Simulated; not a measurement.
**Levels of theory for LuGaN2 (ordering on rocksalt)**

All numbers come from an electronic-structure code. Simulation only: non-magnetic, and no claim that this is the phase found in nature.

Structure: an ordered 4-atom cell of LuGaN2 on the rocksalt lattice (P4/mmm), at its r2SCAN minimum. It is tetragonal, P4/mmm (No. 123); a = 3.217 Å, c = 4.555 Å in the conventional setting, 11.78 Å³ an atom. Ga has 6 N at 2.27–2.28 Å; N has 4 Lu at 2.27 Å and 2 Ga at 2.28 Å; Lu has 6 N at 2.27–2.28 Å; N has 4 Ga at 2.27 Å and 2 Lu at 2.28 Å.

```yaml
crystal:
  lattice:
    - [3.21706, 0.00000, 0.00000]
    - [0.00000, 3.21706, 0.00000]
    - [0.00000, 0.00000, 4.55453]
  atoms:
    - { symbol: Ga, position: [0.00000, 0.00000, 0.00000] }
    - { symbol: N, position: [0.00000, 0.00000, 0.50000] }
    - { symbol: Lu, position: [0.50000, 0.50000, 0.50000] }
    - { symbol: N, position: [0.50000, 0.50000, 0.00000] }
```

Relaxed lattice by functional, symmetry kept:
```csv
functional,k mesh,a (Å),c (Å),volume (Å³/atom)
PBE,8×8×6,3.244,4.611,12.13
r2SCAN,8×8×6,3.217,4.555,11.78
```

Gaps on the r2SCAN cell, each the least over its mesh and the special points:

| level | k mesh | gap (eV) | kind | edges | least direct gap (eV) | rough cost |
| --- | --- | --- | --- | --- | --- | --- |
| PBE | 8×8×6 | none (overlap 0.77) | – | – | – | 6 core-seconds |
| PBE+SOC | 8×8×6 | none (overlap 0.70) | – | – | – | 40 core-seconds |
| r2SCAN | 8×8×6 | none (overlap 0.75) | – | – | – | 10 core-seconds |

All runs use a smearing of 0.02 eV.
Wave cutoffs: 420 eV, 500 eV (r2SCAN).
Points off the special ones are mesh points or PBE's searched band edges, reused at the other levels.
Costs come from shared machines and give only the order; PBE's includes the band path.

With r2SCAN the bands overlap by 0.75 eV (counted from 1, band 24 peaks at Γ and band 25 bottoms out at M–A (0.20 of the way from M)): no gap. PBE+SOC gives no gap: the lowest nominally empty band dips 0.70 eV below the top of the last filled one (its bottom at M–A (0.20 of the way from M), the top at Γ), so the cell is a metal or semimetal at this level.

No level opens a gap, but no hybrid is among them, and semilocal functionals can close a real gap.

Only the levels marked +SOC include spin-orbit coupling.
